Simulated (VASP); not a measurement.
# ZrH (P4/mmm) in VASP: relaxation of cell and atoms with PBE

Aim: the relaxation of cell and atoms of ZrH with PBE.

All numbers are computed with VASP 6.6.1; they aren't measurements. Logs are shortened: lines on timing, memory, paths and dates and some standing lists are left out, and cuts for length are marked.

### Step 1. The crystal as given

The structure is tetragonal, space group P4/mmm (No. 123). Conventional cell: a = 3.117 Å, b = 3.117 Å, c = 3.098 Å, α = 90.00°, β = 90.00°, γ = 90.00°. Zr (site symmetry 4/mmm) has 2 H at 1.55 Å as nearest neighbours. H (site symmetry 4/mmm) is surrounded by 2 Zr at 1.55 Å.

The cell was built by a generator and needn't be a form met in nature.

### Step 2. Relaxation of cell and atoms, PBE

INCAR reads:

```
SYSTEM = ZrH
PREC = Normal ; ENCUT = 520
EDIFF = 1E-4 ; ISMEAR = 0
SIGMA = 0.15 ; LREAL = .False.
LASPH = .True. ; NELM = 60
ALGO = Fast ; ISIF = 3
LWAVE = .False. ; LCHARG = .False.
GGA = PE ; IBRION = 2
NSW = 24 ; EDIFFG = -0.08
```

KPOINTS reads:

```
regular mesh
0
Gamma
  7 7 7
  0 0 0
```

POSCAR reads:

```
ZrH
1.0
    3.1167990800      0.0000000000      0.0000000000
    0.0000000000      3.1167990800      0.0000000000
    0.0000000000      0.0000000000      3.0984839700
Zr H
1 1
Direct
    0.0000000000      0.0000000000      0.0000000000
    0.0000000000      0.0000000000      0.5000000000
```

Potentials or basis: VASP PAW PBE potentials, release 64 (Zr_sv, H).

Command:

```bash
> cat potpaw_PBE.64/Zr_sv/POTCAR potpaw_PBE.64/H/POTCAR > POTCAR
> mpirun -np 1 vasp_std > vasp.out
```

OUTCAR:

```text
SYSTEM = ZrH
   PREC = Normal
   ENCUT = 520
   EDIFF = 1E-4
   ISMEAR = 0
   LREAL = .False.
   LASPH = .True.
   NELM = 60
   ISIF = 3
   GGA = PE
   IBRION = 2
   NSW = 24
   EDIFFG = -0.08

 ion  position               nearest neighbor table
   1  0.000  0.000  0.000-   2 1.55   2 1.55
   2  0.000  0.000  0.500-   1 1.55   1 1.55

  LATTYP: Found a simple tetragonal cell.
 ALAT       =     3.1167990800
 C/A-ratio  =     0.9941237438

  Lattice vectors:

 A1 = (   3.1167990800,   0.0000000000,   0.0000000000)
 A2 = (   0.0000000000,   3.1167990800,   0.0000000000)
 A3 = (   0.0000000000,   0.0000000000,   3.0984839700)

Analysis of symmetry for initial positions (statically):
=====================================================================
 Subroutine PRICEL returns:
 Original cell was already a primitive cell.

 Routine SETGRP: Setting up the symmetry group for a
 simple tetragonal supercell.

 Subroutine GETGRP returns: Found 16 space group operations
 (whereof 16 operations were pure point group operations)
 out of a pool of 16 trial point group operations.

The static configuration has the point symmetry D_4h.

Analysis of symmetry for dynamics (positions and initial velocities):
=====================================================================
 Subroutine PRICEL returns:
 Original cell was already a primitive cell.

 Routine SETGRP: Setting up the symmetry group for a
 simple tetragonal supercell.

 Subroutine GETGRP returns: Found 16 space group operations
 (whereof 16 operations were pure point group operations)
 out of a pool of 16 trial point group operations.

The dynamic configuration has the point symmetry D_4h.

 Subroutine INISYM returns: Found 16 space group operations
 (whereof 16 operations are pure point group operations),
 and found     1 'primitive' translations

----------------------------------------------------------------------------------------

                                     Primitive cell

  volume of cell :      30.1000

  direct lattice vectors                    reciprocal lattice vectors
     3.116799080  0.000000000  0.000000000     0.320841984  0.000000000  0.000000000
     0.000000000  3.116799080  0.000000000     0.000000000  0.320841984  0.000000000
     0.000000000  0.000000000  3.098483970     0.000000000  0.000000000  0.322738478

  length of vectors
     3.116799080  3.116799080  3.098483970     0.320841984  0.320841984  0.322738478

  position of ions in fractional coordinates (direct lattice)
     0.000000000  0.000000000  0.000000000
     0.000000000  0.000000000  0.500000000

  ion indices of the primitive-cell ions
   primitive index   ion index
                 1           1
                 2           2

----------------------------------------------------------------------------------------

 KPOINTS: regular mesh

Automatic generation of k-mesh.
 Grid dimensions read from file:
 generate k-points for:    7    7    7

 Generating k-lattice:

  Cartesian coordinates                     Fractional coordinates (reciprocal lattice)
     0.045834569  0.000000000  0.000000000     0.142857143  0.000000000  0.000000000
     0.000000000  0.045834569  0.000000000     0.000000000  0.142857143  0.000000000
     0.000000000  0.000000000  0.046105497     0.000000000  0.000000000  0.142857143

  Length of vectors
     0.045834569  0.045834569  0.046105497

  Shift w.r.t. Gamma in fractional coordinates (k-lattice)
     0.000000000  0.000000000  0.000000000

 Subroutine IBZKPT returns following result:
 ===========================================

 Found     40 irreducible k-points:

 Following reciprocal coordinates:
            Coordinates               Weight
  0.000000  0.000000  0.000000      1.000000
  0.142857  0.000000  0.000000      4.000000
  0.285714  0.000000  0.000000      4.000000
  0.428571  0.000000  0.000000      4.000000
  0.142857  0.142857  0.000000      4.000000
  0.285714  0.142857  0.000000      8.000000
[... 16 lines left out ...]
  0.285714  0.000000  0.285714      8.000000
  0.428571  0.000000  0.285714      8.000000
 [... further k-points ...]
   k-points           NKPTS =     40   k-points in BZ     NKDIM =     40   number of bands    NBANDS=     10
   number of dos      NEDOS =    301   number of ions     NIONS =      2
   total plane-waves  NPLWV =   5832
   dimension x,y,z NGX =    18 NGY =   18 NGZ =   18
   dimension x,y,z NGXF=    36 NGYF=   36 NGZF=   36
   ions per type =               1   1
   NGX,Y,Z   is equivalent  to a cutoff of   9.60,  9.60,  9.66 a.u.
   NGXF,Y,Z  is equivalent  to a cutoff of  19.20, 19.20, 19.32 a.u.
 SYSTEM =  ZrH
   PREC   = normal    normal or accurate (medium, high low for compatibility)
   ISTART =      0    job   : 0-new  1-cont  2-samecut
   ICHARG =      2    charge: 1-file 2-atom 10-const
   ISPIN  =      1    spin polarized calculation?
   LNONCOLLINEAR =      F non collinear calculations
   LSORBIT =      F    spin-orbit coupling
   LASPH  =      T    aspherical Exc in radial PAW
   ENCUT  =  520.0 eV  38.22 Ry    6.18 a.u.   5.80  5.80  5.76*2*pi/ulx,y,z
   NELM   =     60;   NELMIN=  2; NELMDL= -5     # of ELM steps
   EDIFF  = 0.1E-03   stopping-criterion for ELM
   LREAL  =      F    real-space projection
   EDIFFG = -.8E-01   stopping-criterion for IOM
   NSW    =     24    number of steps for IOM
   IBRION =      2    ionic relax: 0-MD 1-quasi-New 2-CG
   NFREE  =      1    steps in history (QN), initial steepest desc. (CG)
   ISIF   =      3    stress and relaxation
   ISYM   =      2    0-nonsym 1-usesym 2-fastsym
   POTIM  = 0.5000    time-step for ionic-motion
   TEBEG  =    0.0;   TEEND  =   0.0 temperature during run
   PSTRESS=    0.0 pullay stress
   NELECT =      13.0000    total number of electrons
   NUPDOWN=      -1.0000    fix difference up-down
   EMIN   =  10.00;   EMAX   =-10.00  energy-range for DOS
   EFERMI =   0.00;   METHOD = LEGACY
   ISMEAR =     0;   SIGMA  =   0.15  broadening in eV -4-tet -1-fermi 0-gaus
   EFERMI_NEDOS =   21; number of points for ismear=-14 and -15
   IALGO  =     68    algorithm
   IMIX   =      4    mixing-type and parameters
     AMIX     =   0.40;   BMIX     =  1.00
     AMIX_MAG =   1.60;   BMIX_MAG =  1.00
  volume/ion in A,a.u.               =      15.05       101.56
  Fermi-wavevector in a.u.,A,eV,Ry     =   1.237467  2.338474 20.834939  1.531325
  Thomas-Fermi vector in A             =   2.372033
   LORBIT       =      0    0 simple, 1 ext, 2 COOP (PROOUT), +10 PAW based schemes
   GGA     = PE    functional components
   LHFCALC =     F    Hartree Fock is set to
   AEXX    =    0.0000 exact exchange contribution
   IVDW    =     0    specifies the selected vdW correction
   LEPSILON=     F    determine dielectric tensor
   LRPA    =     F    only Hartree local field effects (RPA)
 conjugate gradient relaxation of ions
 non-spin polarized calculation
 RMM-DIIS sequential band-by-band and
 Gauss-broadening in eV      SIGMA  =   0.15
  energy-cutoff  :      520.00
  volume of cell :       30.10
 maximum number of plane-waves:       823
   NGX = 11   NGY = 11   NGZ = 11

--------------------------------------- Ionic step        1  -------------------------------------------

 number of electron      13.0000006 magnetization

 Free energy of the ion-electron system (eV)
  ---------------------------------------------------
  ext. energy  EPLUGINS =         0.00000000
  ---------------------------------------------------
  free energy    TOTEN  =        -8.97032035 eV

  energy without entropy =       -8.93805285  energy(sigma->0) =       -8.95418660

 E-fermi :   6.2007     XC(G=0): -10.1320

 val. band max:        6.1806424922   @ k =   0.1429   0.0000   0.4286
 cond. band min:       6.2099184448   @ k =   0.2857   0.1429   0.4286
 fundamental gap:      0.0292759527
 Fermi energy:         6.2007474742

 k-point     1 :       0.0000    0.0000    0.0000
  band No.  band energies     occupation
      1     -42.3446      2.00000
      2     -20.1480      2.00000
      3     -20.0337      2.00000
      4     -20.0337      2.00000
      5      -1.7306      2.00000
      6       2.7231      2.00000
      7       5.1599      2.00000
      8      10.8812      0.00000
      9      10.8812      0.00000
     10      10.8836      0.00000
[... 332 lines left out ...]
  energy  without entropy=       -8.9380528542  energy(sigma->0) =       -8.95418660

--------------------------------------- Ionic step        2  -------------------------------------------

 number of electron      13.0000000 magnetization

------------------------ aborting loop EDIFF was not reached (unconverged)  ----------------------------

  FORCE on cell =-STRESS in cart. coord.  units (eV):
  Direction    XX          YY          ZZ          XY          YZ          ZX
  --------------------------------------------------------------------------------------
  -------------------------------------------------------------------------------------
  Total       -3.1889379     -3.1889379      0.9927009      0.0000000     -0.0000000     -0.0000000
  in kB     -120.2369771   -120.2369771     37.4291896      0.0000000     -0.0000000     -0.0000000
  external PRESSURE =     -67.6815882 kB  Pullay stress =       0.0000000 kB

 VOLUME and BASIS-vectors are now :
 -----------------------------------------------------------------------------
  energy-cutoff  :      520.00
  volume of cell :       42.49
      direct lattice vectors                 reciprocal lattice vectors
     3.051406608  0.000000000  0.000000000     0.327717715  0.000000000  0.000000000
     0.000000000  3.051406608  0.000000000     0.000000000  0.327717715  0.000000000
     0.000000000  0.000000000  4.563714109     0.000000000  0.000000000  0.219119773
[... 477 lines left out ...]
  energy  without entropy=      -10.8398607057  energy(sigma->0) =      -10.84727393

--------------------------------------- Ionic step        7  -------------------------------------------

 number of electron      12.9999996 magnetization

 Free energy of the ion-electron system (eV)
  ---------------------------------------------------
  ext. energy  EPLUGINS =         0.00000000
  ---------------------------------------------------
  free energy    TOTEN  =       -10.85481675 eV

  energy without entropy =      -10.83956677  energy(sigma->0) =      -10.84719176

 E-fermi :   5.2845     XC(G=0):  -9.6578

 val. band max:        5.2482669695   @ k =   0.4286   0.4286   0.4286
 cond. band min:       5.3517190393   @ k =   0.2857   0.0000   0.2857
 fundamental gap:      0.1034520698
 Fermi energy:         5.2845300188

 k-point     1 :       0.0000    0.0000    0.0000
  band No.  band energies     occupation
      1     -43.5524      2.00000
      2     -21.5894      2.00000
      3     -21.0362      2.00000
      4     -21.0362      2.00000
      5      -1.2150      2.00000
      6       2.4999      2.00000
      7       3.9884      2.00000
      8       9.2878      0.00000
      9       9.2878      0.00000
     10      10.5744      0.00000
[... 328 lines left out ...]
  FREE ENERGIE OF THE ION-ELECTRON SYSTEM (eV)
  ---------------------------------------------------
  free  energy   TOTEN  =       -10.8548167469 eV

  energy  without entropy=      -10.8395667678  energy(sigma->0) =      -10.84719176

 reached required accuracy - stopping structural energy minimisation
```

It took 1.7 min on 1 thread of AMD EPYC, shared host; peak memory 0.09 GiB.

What came out:

* Free energy: -10.8548 eV
* Relaxed volume: 16.87 Å³/atom
* Relaxed cell: a = 2.959 Å, b = 2.959 Å, c = 3.855 Å, α = 90.00°, β = 90.00°, γ = 90.00°
* Space group after relaxing (to 0.05 Å): P4/mmm (No. 123)
* Energy gained by relaxing: 942.2 meV/atom
* Ionic steps: 7
* Pressure after relaxing: 0.5 GPa
* Band gap on the k mesh: none (metal or under the smearing width)

Step by step:
```csv
step,energy change (eV),largest force (eV/Å),pressure (GPa),volume (Å³)
1,0.0000,0.0000,31.70,30.10
2,3.6102,0.0000,-6.77,42.49
3,-1.1703,0.0000,-10.25,43.31
4,-1.2616,0.0000,-9.94,42.73
5,-1.8714,0.0000,-1.72,34.84
6,-1.8844,0.0000,-0.10,33.94
7,-1.8845,0.0000,0.48,33.75
```

Final structure:
```xyz
2
Lattice="2.9586 0.0000 0.0000 0.0000 2.9586 0.0000 0.0000 0.0000 3.8553" Properties=species:S:1:pos:R:3 pbc="T T T"
Zr    0.0000    0.0000    0.0000
H     0.0000    0.0000    1.9277
```

Caveat: the relaxation stopped at a loose force limit of 0.08 eV/Å, so its end isn't a converged minimum.
